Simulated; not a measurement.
**NiTe2: a single-point run**

The task is a single-point run on NiTe2. The structure is shown as the input types it. The cell is built on a prototype (CdI2 type) and needn't be the phase found in nature.

Computed with an electronic-structure code (density functional or hybrid calculation with the settings of its input, plane waves (as first typed), unless a step's input says otherwise).

2 further runs of the same task are left out: 1 for a known fault of the program, 1 that didn't finish.

## (1) The starting structure

The structure is trigonal, space group P-3m1 (No. 164). The conventional cell has a = 3.844 Å, b = 3.844 Å, c = 5.313 Å, α = 90.00°, β = 90.00°, γ = 120.00°. Ni (site symmetry -3m) has 6 Te at 2.57 Å as nearest neighbours. Te (site symmetry 3m) has 3 Ni at 2.57 Å as nearest neighbours.

As a file:

```cif
data_structure
_symmetry_space_group_name_H-M 'P 1'
_symmetry_Int_Tables_number 1
_cell_length_a 3.8441
_cell_length_b 3.8441
_cell_length_c 5.3129
_cell_angle_alpha 90.000
_cell_angle_beta 90.000
_cell_angle_gamma 120.000
_cell_volume 67.99
loop_
_atom_site_label
_atom_site_type_symbol
_atom_site_fract_x
_atom_site_fract_y
_atom_site_fract_z
_atom_site_occupancy
Ni1 Ni 0.00000 0.00000 0.00000 1
Te1 Te 0.33333 0.66667 0.24526 1
Te2 Te 0.66667 0.33333 0.75474 1
```

## (2) Input and run

input.yaml reads:

```yaml
crystal:
  lattice:
    - [3.8441491714, 0.0, 0.0]
    - [-1.9220745857, 3.3291308383, 0.0]
    - [0.0, 0.0, 5.3128833827]
  atoms:
    - { symbol: Ni, position: [0.0, 0.0, 0.0] }
    - { symbol: Te, position: [0.3333333333, 0.6666666667, 0.245261659] }
    - { symbol: Te, position: [0.6666666667, 0.3333333333, 0.754738341] }
kpoints:
  mp_grid: { grid: [6, 6, 4] }
hamiltonian:
  xc: pbe
scf:
  occupations: { method: fermi_dirac, width: 0.02 }
  n_extra_bands: 4
  max_iter: 51
output:
  forces: true
  stress: true
  eigenvalues: true
basis:
  ecutrho_ratio: 1
```

Command:

```bash
> dft run input.yaml --threads 4 --pin off --max-ram 3686MiB --backend cpu --events-out ev --progress --plain --runs-dir out
```

**Question.** How will this run end, and is anything wrong with its input?

The run converged and reported no error, with warnings (cutoff below recommended). It gives a pressure of 16 GPa, which is large; a structure far from rest gives such values too, whatever the setting.

The suspect setting: basis.ecutrho_ratio is 1. The density cutoff must be at least four times the energy cutoff of the waves.

The test: delete basis.ecutrho_ratio (the default then holds).

Of two timed runs behind this (inputs of 3 atoms), the shorter took 7 s of wall time and the longer 7.9 s, on 4 threads (processor not recorded). Among them: PBE single point, 7.9 s. The program was a development build.
